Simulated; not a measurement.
These are results of an electronic-structure code, DFT PBE, scalar-relativistic, plane waves, PAW, and for the lanthanide a 4f-in-core norm-conserving potential, not measurements. Settings: cutoff 630 eV, Γ-centred meshes spaced at most about 0.3 Å⁻¹, and about 0.25 Å⁻¹ or finer for metals (2π included), Gaussian smearing. No spin polarisation.

These are static total energies at zero pressure.

Two relaxed structures of DyMgSb3:

A.

```
Dy Mg Sb
1.0
     5.69373    0.00000    0.00000
     0.00000    5.69373    0.00000
     0.00000    0.00000    5.61525
Dy Mg Sb
1 1 3
Direct
  0.00000 0.00000 0.12805
  0.50000 0.50000 0.59468
  0.50000 0.50000 0.09777
  0.00000 0.50000 0.33275
  0.50000 0.00000 0.33275
```

B.

```
Dy Mg Sb
1.0
     4.27209    0.00000    0.00000
     0.00000    4.29010    0.00000
     0.00000    0.00000    7.90100
Dy Mg Sb
1 1 3
Direct
  0.50000 0.50000 0.50000
  0.50000 0.00000 0.00000
  0.00000 0.50000 0.81132
  0.00000 0.50000 0.18868
  0.00000 0.00000 0.50000
```

Task: Which is lower in energy, and by how much?

Result: B is lower, by 293 meV/atom. A has space group P4mm (No. 99), 36.4 Å³/atom and no gap on its mesh; B has space group Pmmm (No. 47), 29.0 Å³/atom and no gap. Counting Sb atoms around Dy and Mg (those within 1.25 times the shortest such distance or 1.15 times the sum of covalent radii; a plus sign parts nearer from farther groups; the shortest distance is added where it is long for a bond), A has Dy 4, Mg 2+4 and B has Dy 8, Mg 8 from 3.4 Å. B holds Sb–Sb pairs (shortest 2.98 Å); in A the shortest Sb–Sb distance is 3.14 Å, near bonding range too. The denser one is the lower, and pressure would at first widen the difference. Both come from invented guesses.

These runs have no spin–orbit coupling, which can matter for Sb. Cells relaxed within their symmetry can be saddle points.

The lanthanide is trivalent by construction, without f bands, f moments or other valences.
